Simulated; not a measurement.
Single run: NaSbF6

The command:

```bash
dft run input.yaml --threads 1 --pin off --max-ram 2560MiB --backend cpu --events-out ev --progress --plain --runs-dir out
```

The input file (plane waves):

```yaml
crystal:
  lattice:
    - [0.07342718, 4.24602833, 4.24196982]
    - [4.27444287, 0.03645476, 4.27894224]
    - [4.25372144, 4.26227932, 0.05717619]
  atoms:
    - { symbol: Sb, position: [0.009301, 0.997912, 0.990974] }
    - { symbol: Na, position: [0.507086, 0.497648, 0.498172] }
    - { symbol: F, position: [0.803702, 0.213963, 0.219496] }
    - { symbol: F, position: [0.219215, 0.787106, 0.233568] }
    - { symbol: F, position: [0.215436, 0.783808, 0.773333] }
    - { symbol: F, position: [0.768023, 0.216761, 0.797783] }
    - { symbol: F, position: [0.20909, 0.230762, 0.791443] }
    - { symbol: F, position: [0.753625, 0.784046, 0.240097] }
kpoints:
  mp_grid: { grid: [4, 4, 4], shift: [0.0, 0.0, 0.0] }
magnetization:
  spin_polarized: false
scf:
  occupations: { method: fermi_dirac }
  convergence: { dr2_threshold: -1.0e-06 }
  max_iter: 75
hamiltonian:
  pseudopotentials: { kind: paw }
  xc: lda
basis:
  ecutwfc: 420
output:
  forces: true
  stress: true
  eigenvalues: true
```

Origin of the cell: a known structure type with other elements, at an estimated volume, so it need not be a known compound.

Output:

```
Error: invalid value for `scf.convergence.dr2_threshold`: must be finite and > 0; got -0.000001 eV
```

Why did it fail?

It holds a threshold that can't be met: `scf.convergence.dr2_threshold` typed as -1.0e-06. The program refused the input.

Run time: the run behind this (8 atoms in its input) lasted 0.02 s of wall time on one thread of Intel Xeon 6975P-C (Granite Rapids). The host was shared with other jobs. The program was a development build.
